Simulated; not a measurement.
# Calculated S-33 nuclear quadrupole resonance for Na2CS3 at a changed volume

Cell: a computed structure from the Materials Project (it need not be an observed phase), relaxed with r2SCAN at fixed cell and then changed (volume scaled by 1.02, ions relaxed).

Space group C2/c (No. 15); a = 10.2316, b = 6.4374, c = 8.6858 Å, β = 107.22°.

```csv
site,Wyckoff,site symmetry,x,y,z
Na,8f,1,0.6283,0.2062,0.6079
C,4e,2,0.5000,0.5977,0.7500
S7,4e,2,0.5000,0.8654,0.7500
S9,8f,1,0.8693,0.9619,0.6178
```

One atom of each set is listed; the run and its k-mesh use a cell of 12 atoms with edges of 6.04, 6.04, 8.69 Å.

Level of theory: DFT, r2SCAN, plane waves and PAW, scalar-relativistic, 500 eV cutoff, Γ-centred 5×5×4 k-points, Fermi–Dirac smearing 0.02 eV.

S-33: I = 3/2, Q = -69.40 mb (year-2017 value). Static lattice, zero field.

Question: Predict the zero-field S-33 lines of each site.

Answer: For I = 3/2 there is one line, ν = (|C_Q|/2)(1 + η²/3)^½.

```csv
site,atoms,V_zz (10²¹ V/m²),C_Q (MHz),η,line frequencies (MHz)
S7,2,18.97,-31.8,0.84,17.7
S9,4,18.72,-31.4,0.80,17.3
```

The relaxation (4 steps) took 62 s of wall time (4 min of CPU time) and 1.7 GiB at its peak, on 4 threads of Arm Neoverse V1 (aarch64; 8 cores open to the job, memory cap 8.0 GiB, no GPU), a shared host with a load of 0.3 a core.
